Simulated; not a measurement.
Method: PBE, with U_eff = 2.28 eV on Ru d (all-electron-ortho-atomic projectors), collinear spin; PAW, plane waves to 420 eV, 6×6×6 Γ-centred mesh, fermi-dirac occupations (width 0.1 eV), atoms fixed.

Computed maps in the lattice plane spanned by b (left to right, 3.98 Å, 12 points from zero) and c (bottom to top, 3.98 Å, 12 points from zero), 90° apart, at height 0.000 along a. The fields are smooth PAW ones with compensation charges, not the true ones near nuclei.

Valence density. Digits on a logarithmic scale: 0 up to 0.03 e/Å³, each further digit a factor of 1.6, 9 from 1.3 e/Å³ up:
```
999789998799
998568986589
775434543457
986321112368
998410001489
999510001599
998410001489
986321112368
775434543457
998568986589
999789998799
999799999799
```

Spin density. Ten even steps from '0' (-0.04 e/Å³) to '9' (0.52 e/Å³):
```
473101210027
032100100122
011000000010
000000000000
010000000001
221000000012
010000000001
000000000000
001000000011
022100100123
472001210137
940000200004
```

Q: The cell is RuF₃. Which atoms lie within 0.2 Å of this plane, and where (fractions of b and c)?

A: Ru at (0.00, 0.00), F at (0.50, 0.00), F at (0.00, 0.50). The whole cell:
```
Ru F
1.0
     3.97744    0.00000    0.00000
     0.00000    3.97744    0.00000
     0.00000    0.00000    3.97744
Ru F
1 3
Direct
  0.00000 0.00000 0.00000
  0.50000 0.00000 0.00000
  0.00000 0.50000 0.00000
  0.00000 0.00000 0.50000
```

Magnetic state (reached from a saved solution, and it need not be the lowest): Ru1 up.

Origin: a known structure type with other elements, at an estimated volume, so it need not be a known compound.

The run behind this (4 atoms in its input) took 1.7 min of wall time on one thread (processor not recorded). The program was a development build.
